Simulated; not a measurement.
# TiTe (Pm-3m): further runs

One crystal, TiTe, is run at these levels: PBE; tasks: single point.

All numbers are computed with an electronic-structure code; they aren't measurements. Logs are shortened: lines on timing, memory, paths and dates and some standing lists are left out, and cuts for length are marked.

### 1 The structure

The structure is cubic, space group Pm-3m (No. 221). The conventional cell has a = 3.631 Å, b = 3.631 Å, c = 3.631 Å, α = 90.00°, β = 90.00°, γ = 90.00°. Around Ti (site symmetry m-3m) lie 8 Te at 3.14 Å. Te (site symmetry m-3m) has 8 Ti at 3.14 Å as nearest neighbours.

The cell comes from a database or a generator and needn't be the stable form of this composition.

### 2 Single point, PBE, 22.50 Å³/atom (volume scaled by 0.94)

Input file input.yaml:

```yaml
crystal:
  lattice:
    - [3.5569683798, 0.0, 0.0]
    - [0.0, 3.5569683798, 0.0]
    - [0.0, 0.0, 3.5569683798]
  atoms:
    - { symbol: Ti, position: [0.0, 0.0, 0.0] }
    - { symbol: Te, position: [0.5, 0.5, 0.5] }
kpoints:
  mp_grid: { grid: [7, 7, 7] }
scf:
  occupations: { method: fermi_dirac, width: 0.05 }
hamiltonian:
  xc: pbe
  pseudopotentials: { kind: all_electron, lapw: { basis_error: 0.0005 } }
output:
  forces: true
  stress: true
  eigenvalues: true
```

Potentials or basis: all-electron LAPW, scalar-relativistic.

The run is started by

```bash
dft run input.yaml --threads 1 --pin off --max-ram 3072MiB --backend cpu --events-out ev --progress --plain --runs-dir out
```

What it wrote:

```text
Warning: RAYON_NUM_THREADS=1 ignored (pool sized by the plan → 1); use --threads N
LAPW: plane waves up to 7.382 Å⁻¹, error target 5.0e-4 eV per atom; small_component_spin mean_spin; Ti in spheres of 1.538 Å, 12 of its electrons in bands, Dirac shells []; Te in spheres of 1.542 Å, 24 of its electrons in bands, Dirac shells [] (how accurate: hamiltonian.pseudopotentials.lapw.basis_error, Limitations)
Engine: dft, aarch64-unknown-linux-gnu
Pseudopotentials: kind: all_electron
Pseudopotential: Ti, LAPW, valence charge 12, lapw/all_electron/scalar/gaussian/Ti, Koelling and Harmon's equation, gaussian nucleus
Pseudopotential: Te, LAPW, valence charge 24, lapw/all_electron/scalar/gaussian/Te, Koelling and Harmon's equation, gaussian nucleus
Functional definition: PBE
  parameter kappa = 0.804
  parameter beta = 0.06672455060314922
  exchange = pbe_x(kappa = kappa, mu = beta*pi^2/3)
  correlation = pbe_c(beta = beta)
Crystal: 2 atoms, lattice volume = 45.003 Å³
Basis set: ecut = 207.62592137021423 eV, 305 PW (Γ), exchange–correlation at level 2
Bands: 22, of which v1, the nominal top of the filled ones, is band 18 counted from 1 (17 counted from 0)
Symmetry: 48 space group operations
Space group: Pm-3m (ITA 221), of the structure as read, at distance tolerance 3.6e-5 Å
k-points: 20 of 343
Non-local potential: Ti, projectors of the file, none
Non-local potential: Te, projectors of the file, none
Initial density: superposition of atomic densities (chi_scale 0.1, normalization cell, long waves kept (reshape's long-wave potential 0.00 eV rms))
Initial wavefunctions: plane waves of lowest kinetic energy (no species holds an atomic orbital)
Functional: x = pbe(κ = 0.804, μ = 0.2195149727645171), c = pbe(β = 0.06672455060314922)
iter 1 solved again at ethr=9.00e-5 eV; its pass at ethr=1.00e-1 eV (dr2=3.24e-2 eV) is discarded
SCF iter   1: F=—  HF=-208118.457993 eV  |F-HF|=—  |Δ(HF+E_count)|=         —  Δρ=8.91e-3  dr2=3.25e-2  ethr=9.00e-5  ⟨swp⟩=3.0  Hψ=3163  notcnv=0
preconditioner: auto → Kerker (q_TF=auto, 2.629 Å⁻¹)  [metal: Δε(μ)=0.098 eV  Ē_g=5.877 eV  σ=0.050 eV  W_gap=0.40  n_scr=18 (ndim 8)  ℏωp=17.5 eV  f_vac=0.000  D(μ)=2.06/eV (n_scr^D=18)]
SCF iter   2: F=—  HF=-208118.426550 eV  |F-HF|=—  |Δ(HF+E_count)|=   3.14e-2  Δρ=5.58e-3  dr2=2.22e-2  ethr=9.00e-5  ⟨swp⟩=2.5  Hψ=1433  notcnv=0
SCF iter   3: F=—  HF=-208118.430856 eV  |F-HF|=—  |Δ(HF+E_count)|=   4.31e-3  Δρ=4.72e-3  dr2=1.08e-2  ethr=6.18e-5  ⟨swp⟩=2.9  Hψ=1441  notcnv=0
SCF iter   4: F=—  HF=-208118.423577 eV  |F-HF|=—  |Δ(HF+E_count)|=   7.28e-3  Δρ=2.25e-3  dr2=2.00e-3  ethr=3.00e-5  ⟨swp⟩=2.5  Hψ=1380  notcnv=0
SCF iter   5: F=—  HF=-208118.424401 eV  |F-HF|=—  |Δ(HF+E_count)|=         —  Δρ=8.47e-4  dr2=2.95e-4  ethr=5.55e-6  ⟨swp⟩=2.0  Hψ=1353  notcnv=0
the basis was enlarged: its passes take 381.2 KiB over the memory plan, 1 of 1 planned eigensolver slots
SCF iter   6: F=—  HF=-208118.424492 eV  |F-HF|=—  |Δ(HF+E_count)|=   9.14e-5  Δρ=2.97e-4  dr2=5.57e-5  ethr=8.18e-7  ⟨swp⟩=2.0  Hψ=1353  notcnv=0
iter 7 solved again at ethr=4.37e-9 eV; its pass at ethr=1.55e-7 eV (dr2=1.57e-6 eV) is discarded
SCF iter   7: F=—  HF=-208118.424494 eV  |F-HF|=—  |Δ(HF+E_count)|=   1.48e-6  Δρ=5.00e-5  dr2=1.57e-6  ethr=4.37e-9  ⟨swp⟩=2.0  Hψ=2266  notcnv=0
SCF iter   8: F=—  HF=-208118.424494 eV  |F-HF|=—  |Δ(HF+E_count)|=   7.35e-8  Δρ=1.66e-5  dr2=2.17e-7  ethr=4.37e-9  ⟨swp⟩=2.0  Hψ=1353  notcnv=0
SCF iter   9: F=-208118.424494 eV  HF=-208118.424494 eV  |F-HF|=2.01e-9  |Δ(HF+E_count)|=   1.69e-8  Δρ=2.83e-6  dr2=4.60e-9  ethr=6.02e-10  ⟨swp⟩=2.0  Hψ=1353  notcnv=0
SCF 1 converged in 9 iterations: F = -208118.424494 eV  dr2 = 4.60e-9
SCF converged after 9 iterations
Free energy (F): -208118.424494 eV
Harris-Foulkes:  -208118.424494 eV  (|F-HF|=2.01e-9)
Internal energy: -208118.408968 eV  (E = F + TS)
E sigma→0 (E₀):  -208118.416731 eV
Entropy (-TS):   -0.015526 eV (-7.763 meV/atom)
Fermi energy:    14.592286 eV
--- Per-component energies (eV) ---
  E_band       = -1190.333797
  E_kinetic    = 218705.893817
  E_xc         = -5939.450737
  E_electrostatic = -420884.852048  (all electrons and nuclei)
  E_smearing   = -0.015526  (= −TS)
  E_closure    = 0.000000  (closes the sum)
  E_atoms      = -208107.856838  (free atoms, spherical and without spin; not in F)
  Σ components = -208118.424494   (vs F -208118.424494, Δ=0.00e0)
  Basis errors (estimates in eV, not in F): energy 1.1e-4 per atom: plane waves 8.6e-5 (4.4e-5 summed), levels above the bands 2.3e-23, relativity 5.5e-9, radial functions 2.0e-5, core shells 3.4e-9; eigenvalues (radial functions only) 8.1e-7; not estimated: angular momenta, meshes, grids; target (lapw.basis_error) 5.0e-4; muffin-tin radii Ti 1.538 Å, Te 1.542 Å
--- Forces (eV/Å), atoms counted from 1 ---
  atom   1  Ti    -0.00000000     0.00000000     0.00000000
  atom   2  Te    -0.00000000     0.00000000     0.00000000
  max |Σ_I F_I| component: 6.15e-30 eV/Å
--- Stress (GPa, compression-positive) ---
       -8.167785       0.000000      -0.000000
        0.000000      -8.167785       0.000000
       -0.000000       0.000000      -8.167785
  P = ⅓ Tr σ = -8.1678 GPa (-81.678 kbar)
--- Band table (eV; the first three rows and the last of 20) ---
  k-point 0: bands = ["-145.3085", "-95.3479", "-95.3479", "-95.3479", "-42.9239", "-22.6913", "-22.6913", "-22.6768", "-22.6768", "-22.6768", "-19.1578", "-19.1578", "-19.1578", "1.2529", "13.3867", "13.3867", "13.5270", "13.5270", "13.5270", "15.5426", "15.5426", "15.5426"]
  k-point 1: bands = ["-145.3085", "-95.3479", "-95.3479", "-95.3479", "-42.9234", "-22.6912", "-22.6880", "-22.6779", "-22.6779", "-22.6767", "-19.1671", "-19.1565", "-19.1565", "1.4366", "11.5443", "13.3641", "13.3641", "13.4772", "14.3402", "15.5569", "15.8845", "15.8845"]
  k-point 2: bands = ["-145.3085", "-95.3479", "-95.3479", "-95.3479", "-42.9221", "-22.6910", "-22.6805", "-22.6805", "-22.6805", "-22.6766", "-19.1882", "-19.1537", "-19.1537", "1.9221", "9.4527", "13.0803", "13.0803", "13.6989", "15.1413", "15.5893", "16.6952", "16.6952"]
  k-point 19: bands = ["-145.3085", "-95.3480", "-95.3480", "-95.3480", "-42.9154", "-22.6878", "-22.6878", "-22.6873", "-22.6650", "-22.6650", "-19.1904", "-19.1893", "-19.1893", "4.3275", "9.7988", "9.7988", "10.0185", "15.2894", "15.4672", "15.4672", "16.6696", "16.6696"]
```

It took 10 s on 1 thread of Arm Neoverse N1, shared host; peak memory 0.27 GiB.

What came out:

```
Free energy            : -208118.4245 eV
Pressure               : -8.2 GPa
Band gap on the k mesh : none (metal or under the smearing width)
```

### 3 Single point, PBE, 22.98 Å³/atom (volume scaled by 0.96)

input.yaml, as its differences from that of step 2:

```diff
@@ -2,5 +2,5 @@
   lattice:
-    - [3.5569683798, 0.0, 0.0]
-    - [0.0, 3.5569683798, 0.0]
-    - [0.0, 0.0, 3.5569683798]
+    - [3.5820182782, 0.0, 0.0]
+    - [0.0, 3.5820182782, 0.0]
+    - [0.0, 0.0, 3.5820182782]
   atoms:
```

Potentials or basis: all-electron LAPW, scalar-relativistic.

The run is started by

```bash
dft run input.yaml --threads 1 --pin off --max-ram 3072MiB --backend cpu --events-out ev --progress --plain --runs-dir out
```

Wall time 10 s (1 thread of Arm Neoverse N1, shared host); peak memory 0.27 GiB.

It converged, with:

- Free energy: -208118.3723 eV
- Pressure: -9.3 GPa
- Band gap on the k mesh: none (metal or under the smearing width)

### 4 Single point, PBE, 23.46 Å³/atom (volume scaled by 0.98)

input.yaml, as its differences from that of step 3:

```diff
@@ -2,5 +2,5 @@
   lattice:
-    - [3.5820182782, 0.0, 0.0]
-    - [0.0, 3.5820182782, 0.0]
-    - [0.0, 0.0, 3.5820182782]
+    - [3.6067226332, 0.0, 0.0]
+    - [0.0, 3.6067226332, 0.0]
+    - [0.0, 0.0, 3.6067226332]
   atoms:
```

The run is started by

```bash
dft run input.yaml --threads 1 --pin off --max-ram 3072MiB --backend cpu --events-out ev --progress --plain --runs-dir out
```

It took 10 s on 1 thread of Arm Neoverse N1, shared host; peak memory 0.27 GiB.

It converged, with:

| Property | Result |
| --- | --- |
| Free energy | -208118.3140 eV |
| Pressure | -10.2 GPa |
| Band gap on the k mesh | none (metal or under the smearing width) |

### 5 Single point, PBE, 23.94 Å³/atom

input.yaml, as its differences from that of step 4:

```diff
@@ -2,5 +2,5 @@
   lattice:
-    - [3.6067226332, 0.0, 0.0]
-    - [0.0, 3.6067226332, 0.0]
-    - [0.0, 0.0, 3.6067226332]
+    - [3.63109312, 0.0, 0.0]
+    - [0.0, 3.63109312, 0.0]
+    - [0.0, 0.0, 3.63109312]
   atoms:
```

The run is started by

```bash
dft run input.yaml --threads 1 --pin off --max-ram 3072MiB --backend cpu --events-out ev --progress --plain --runs-dir out
```

It took 10 s on 1 thread of Arm Neoverse N1, shared host; peak memory 0.27 GiB.

Results (log left out):

* Free energy: -208118.2503 eV
* Pressure: -11.1 GPa
* Band gap on the k mesh: none (metal or under the smearing width)

### 6 Single point, PBE, 24.42 Å³/atom (volume scaled by 1.02)

input.yaml, as its differences from that of step 5:

```diff
@@ -2,5 +2,5 @@
   lattice:
-    - [3.63109312, 0.0, 0.0]
-    - [0.0, 3.63109312, 0.0]
-    - [0.0, 0.0, 3.63109312]
+    - [3.6551407951, 0.0, 0.0]
+    - [0.0, 3.6551407951, 0.0]
+    - [0.0, 0.0, 3.6551407951]
   atoms:
```

Potentials or basis: all-electron LAPW, scalar-relativistic.

The run is started by

```bash
dft run input.yaml --threads 1 --pin off --max-ram 3072MiB --backend cpu --events-out ev --progress --plain --runs-dir out
```

It took 11 s on 1 thread of Arm Neoverse N1, shared host; peak memory 0.27 GiB.

It converged, with:

```yaml
Free_energy: -208118.1819 eV
Pressure: -11.8 GPa
Band_gap_on_the_k_mesh: none (metal or under the smearing width)
```

### 7 Single point, PBE, 24.90 Å³/atom (volume scaled by 1.04)

input.yaml, as its differences from that of step 6:

```diff
@@ -2,5 +2,5 @@
   lattice:
-    - [3.6551407951, 0.0, 0.0]
-    - [0.0, 3.6551407951, 0.0]
-    - [0.0, 0.0, 3.6551407951]
+    - [3.6788761407, 0.0, 0.0]
+    - [0.0, 3.6788761407, 0.0]
+    - [0.0, 0.0, 3.6788761407]
   atoms:
```

The run is started by

```bash
dft run input.yaml --threads 1 --pin off --max-ram 3072MiB --backend cpu --events-out ev --progress --plain --runs-dir out
```

Wall time 11 s (1 thread of Arm Neoverse N1, shared host); peak memory 0.27 GiB.

It converged, with:

- Free energy: -208118.1096 eV
- Pressure: -12.4 GPa
- Band gap on the k mesh: none (metal or under the smearing width)

### 8 Single point, PBE, 25.37 Å³/atom (volume scaled by 1.06)

input.yaml, as its differences from that of step 7:

```diff
@@ -2,5 +2,5 @@
   lattice:
-    - [3.6788761407, 0.0, 0.0]
-    - [0.0, 3.6788761407, 0.0]
-    - [0.0, 0.0, 3.6788761407]
+    - [3.7023091046, 0.0, 0.0]
+    - [0.0, 3.7023091046, 0.0]
+    - [0.0, 0.0, 3.7023091046]
   atoms:
```

The run is started by

```bash
dft run input.yaml --threads 1 --pin off --max-ram 3072MiB --backend cpu --events-out ev --progress --plain --runs-dir out
```

Wall time 10 s (1 thread of Arm Neoverse N1, shared host); peak memory 0.27 GiB.

Results (log left out):

```yaml
Free_energy: -208118.0338 eV
Pressure: -12.9 GPa
Band_gap_on_the_k_mesh: none (metal or under the smearing width)
```

### 9 The reference run

An earlier run on the cell as given: functional PBE; potentials or basis all-electron LAPW, scalar-relativistic; cutoff 183 eV (chosen from the basis error); basis error allowed 0.001 eV/atom; k mesh 7 × 7 × 7; occupations fermi-dirac, width 0.05 eV; no spin polarisation.

- Pressure: -11.1 GPa
- Band gap on the k mesh: none (metal or under the smearing width)
- Loewdin charges: Ti +0.45; Te -0.27 e
